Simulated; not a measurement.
A series in volume scale on Ni

All results are calculated. Plane-wave DFT, scalar-relativistic PAW made under PBE with cores redone for the functional, no dispersion; the given relaxed cell is scaled uniformly, energy at zero smearing counts from the unscaled cell, pressure at the given Fermi-Dirac smearing is positive in compression.

The cell before it is scaled or strained (space group P6_3/mmc, No. 194):
```
cell vectors (Å)
   2.5055     0.0000     0.0000
  -1.2528     2.1698     0.0000
   0.0000     0.0000     8.2009
atoms (fractions of the cell vectors)
Ni  0.00000  0.00000  1.00000
Ni  0.00000  0.00000  0.50000
Ni  0.33333  0.66667  0.25000
Ni  0.66667  0.33333  0.75000
```

Settings of every row: spin polarised yes; functional revPBE; wave cutoff 420 eV; smearing width 0.05 eV; k mesh 16x16x5.

Atom:
```csv
element,starting moment (Bohr magneton)
Ni,-0.7
Ni,-0.7
Ni,-0.7
Ni,-0.7
```

Limits: search for a lower magnetic state is off; the cell comes from a prototype or a list of computed structures and needn't be the stable phase.

```csv
row,volume scale,V (Å³/atom),pressure (GPa),energy change per atom (meV),largest site moment (Bohr magneton)
1,0.88,9.808,31.69,114.01,0.64
2,0.92,10.254,18.41,45.5,0.65
3,0.96,10.7,7.97,9.85,0.66
4,1.04,11.592,?,?,?
5,1.08,12.038,-11.72,36.44,0.73
6,1.12,12.483,-15.7,75.01,0.75
```

Question: what pressure and energy change per atom should row 4 give?

Worked fit of pressure. Take u = (V_r/V)^(2/3) − 1 with V_r = 10.7 Å³ an atom, which is twice the finite (Eulerian) strain; such expansions in the strain, on which the Birch-Murnaghan equation of state is built, carry the rest volume and the bulk modulus. The shown rows have u = 0.05975, 0.02879, 0, -0.07554, -0.09765. Least squares give pressure = 7.99 + 337.05 × u + 979.2 × u² GPa; a straight line predicts inner rows, each left out in turn, worse (root mean square 2.6 against 0.18 GPa). The rows lie off it by 0.07, -0.10, -0.02, 0.16, -0.11 (root mean square 0.1 GPa). The withheld row has u = -0.05198, so the fit gives 7.99 + 337.05 × (-0.05198) + 979.2 × (-0.05198)² = -6.88 GPa.

The calculation gave -6.66 GPa. The fit lies 0.22 GPa (3.3 % of the value, 0.46 % of the column's range) below it; its largest miss of a shown row is 0.16 GPa.

Worked fit of energy change per atom. Take u = (V_r/V)^(2/3) − 1 with V_r = 10.7 Å³ an atom, which is twice the finite (Eulerian) strain; such expansions in the strain, on which the Birch-Murnaghan equation of state is built, carry the rest volume and the bulk modulus. The shown rows have u = 0.05975, 0.02879, 0, -0.07554, -0.09765. Least squares give energy change per atom = 9.939 + 819.65 × u + 15299.9 × u² meV; a straight line predicts inner rows, each left out in turn, worse (root mean square 40 against 1.3 meV). The rows lie off it by 0.48, -0.72, -0.09, 1.11, -0.78 (root mean square 0.72 meV). The withheld row has u = -0.05198, so the fit gives 9.939 + 819.65 × (-0.05198) + 15299.9 × (-0.05198)² = 8.67 meV.

The calculation gave 10.33 meV. The fit lies 1.66 meV (16 % of the value, 1.6 % of the column's range) below it; its largest miss of a shown row is 1.11 meV.

The other values of row 4: largest site moment 0.71 Bohr magneton.

Time and hardware: 7 timed runs behind this (revPBE equation of state; inputs of 4 atoms) took 28 to 35 s of wall time each (median 32 s), on 2 threads of Arm Neoverse N1. Launch command: `dft run input.yaml --threads 2 --pin off --max-ram 5120MiB --backend cpu --events-out ev --progress --plain --runs-dir out`. The hosts were shared, so the times are rough. The program was a development build.
